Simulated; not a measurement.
Theory: DFT PBE, scalar-relativistic, plane waves, PAW. All cells share a 420 eV cutoff and Γ-centred k meshes spaced at most about 0.3 Å⁻¹ (2π included). No spin polarisation.

All energies are static (0 K, no zero-point motion).

Question: Order these relaxed structures of CaMg2O3 by energy, lowest first, with the energy over the lowest of them.
A.

Space group P-3m1 (No. 164). a = 3.149 Å, b = 3.149 Å, c = 7.733 Å, α = 90.00°, β = 90.00°, γ = 120.00°
| atom | site | symmetry | x | y | z |
| --- | --- | --- | --- | --- | --- |
| Ca | 1a | -3m. | 0.0000 | 0.0000 | 0.0000 |
| Mg | 2d | 3m. | 0.3333 | 0.6667 | 0.3436 |
| O | 2d | 3m. | 0.3333 | 0.6667 | 0.8117 |
| O | 1b | -3m. | 0.0000 | 0.0000 | 0.5000 |

B.

Space group R-3m:H (No. 166). a = 5.950 Å, b = 5.950 Å, c = 9.904 Å, α = 90.00°, β = 90.00°, γ = 120.00°
| atom | site | symmetry | x | y | z |
| --- | --- | --- | --- | --- | --- |
| Ca | 3b | -3m | 0.3333 | 0.6667 | 0.1667 |
| Mg | 6c | 3m | 0.3333 | 0.6667 | 0.9067 |
| O | 9e | .2/m | 0.1667 | 0.3333 | 0.3333 |

Answer: A (0 meV/atom), B (658 meV/atom). Counting O atoms around Ca and Mg (those within 1.25 times the shortest such distance or 1.15 times the sum of covalent radii): A has Ca 6, Mg 6; B has Ca 6, Mg 3. Both come from invented guesses. Shaken at random and relaxed again, A came back.

Cells without such a test can be saddle points. Some candidate types were left out of the draw beforehand, so a known form may be missing.
